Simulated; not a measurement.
# Rb₂Hg: stable or not

The cell was found from a structure generator's guess, not taken from experiment.

These are results of an electronic-structure code, DFT PBE, scalar-relativistic, plane waves, PAW, not measurements. Plane waves to 420 eV, a 10×10×10 mesh through Γ for the 3-atom cell and 0.10 eV Gaussian smearing; no spin polarisation.

```yaml
crystal:
  lattice:
    - [0.00000, 4.47332, 4.47332]
    - [4.47332, 0.00000, 4.47332]
    - [4.47332, 4.47332, 0.00000]
  atoms:
    - { symbol: Rb, position: [0.25000, 0.25000, 0.25000] }
    - { symbol: Rb, position: [0.75000, 0.75000, 0.75000] }
    - { symbol: Hg, position: [0.50000, 0.50000, 0.50000] }
```

Formation energies are uncorrected and refer to the elements' standard structures at the same level. The references include crystalline Hg.

Problem. These tests were run: energy against the elements; phonons at Γ. What do they show?

Solution.

```csv
test,result
energy against the elements,−0.14 eV/atom
phonons at Γ,lowest optical mode 44 cm⁻¹
```

It fails none of these tests. Other phases of the system weren't compared here, so this isn't yet thermodynamic stability. Phonons away from Γ weren't computed.

These runs have no spin–orbit coupling, which can matter for Hg. The run for the phonons used a 10×10×10 k mesh and Fermi–Dirac smearing of 0.15 eV.

Wall time of the runs, where recorded: PBE single point (3 atoms), 1.2 s; PBE cell relaxation (2 runs, 3 atoms), 6.8 to 29 s each; PBE phonon run, 95 s. They ran on one thread of Intel Xeon Platinum 8488C (Sapphire Rapids). This isn't a like-for-like benchmark. The hosts were shared, so the times are rough. The program was a development build.
